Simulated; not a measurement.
# BiF3

Level of theory: DFT, PBEsol, scalar-relativistic, no spin polarisation; plane waves to 420 eV with PAW datasets, Γ-centred 10×10×10 mesh, 0.05 eV Gaussian smearing. The datasets are the program's generated set soft_2.

```
CELL_PARAMETERS angstrom
0.00000 2.84756 2.84756
2.84756 0.00000 2.84756
2.84756 2.84756 0.00000
ATOMIC_POSITIONS crystal
Bi 0.00000 0.00000 0.00000
F 0.50000 0.50000 0.50000
F 0.25000 0.25000 0.25000
F 0.75000 0.75000 0.75000
```

The start was a prototype's sites filled with these elements; the Crystallography Open Database holds the compound in this structure.

The run above is the reference. The same cell was run again with other input settings; several of them aren't fit for production, so the rows show the settings' effect and aren't properties of the material.

```tsv
keys changed	outcome	ΔE (meV/atom)	P (GPa)	gap on the mesh (eV)	cell moment (μB)	largest force component (eV/Å)	SCF iterations	rough core-seconds	new warnings
none (reference)	converged	0.0	0.0	4.12	–	0.000	–	–	–
scf.mixing.algorithm: "anderson"; scf.mixing.beta: 0.1; basis.ecutwfc: 420 → "22.0 Ry"	converged	508.8	-0.1	4.14	–	0.000	12	4	cutoff below recommended
crystal.symmetry: {"detect": false}; kpoints.mp_grid.grid: [10, 10, 10] → [3, 3, 3]	converged	2.6	0.0	4.47	–	0.000	6	2.9	–
basis.ecutwfc: 420 → "600 eV"	converged	-4.7	0.0	4.12	–	0.000	6	8	–
accuracy: "high"; scf.eigensolver.kind: "davidson"; basis.precision: "f64"	converged	0.0	0.0	4.12	–	0.000	8	6	–
scf.occupations.width: 0.05 → 0.025; scf.convergence.dr2_threshold: 1e-08; scf.initial_density.chi_scale: 0.0	converged	0.0	0.0	4.12	–	0.000	8	8	stress scf threshold loose
```

These changes also left energy (to 0.1 meV/atom), pressure, gap, moment and forces as in the reference: accuracy: "low"; scf.occupations.width: 0.05 → null; scf.occupations.method: "gaussian" → "tetrahedron_uncorrected" | scf.occupations.method: "gaussian" → "methfessel_paxton"; scf.occupations.width: 0.05 → 0.005; basis.xc_grid: 3; scf.mixing.preconditioner: "kerker".

ΔE is the energy with the smearing extrapolated to zero. It is left out where the change alters the Hamiltonian or the spin treatment. The varied runs start from atomic densities (corrected by the program's trained start where that serves), with the default search for lower states unless a row changes it.

What happens with these changes: scf.mixing.algorithm: "broyden"; scf.mixing.beta: 0.7; basis.ecutwfc: 420 → "550 eV"?

outcome converged, ΔE (meV/atom) -4.4, P (GPa) 0.0, gap on the mesh (eV) 4.12, largest force component (eV/Å) 0.000, SCF iterations 7, rough core-seconds 8.

1 further run (cut off, refused for memory, with changed atoms or starts, or in doubt) is left out.

Of the reference: Semilocal functionals underestimate band gaps, commonly by a third or more. No spin–orbit coupling, a notable omission for heavy elements. The relaxed cell is 5 % smaller in volume than the cell of this structure in the Crystallography Open Database (12.09 Å³/atom, 2007).
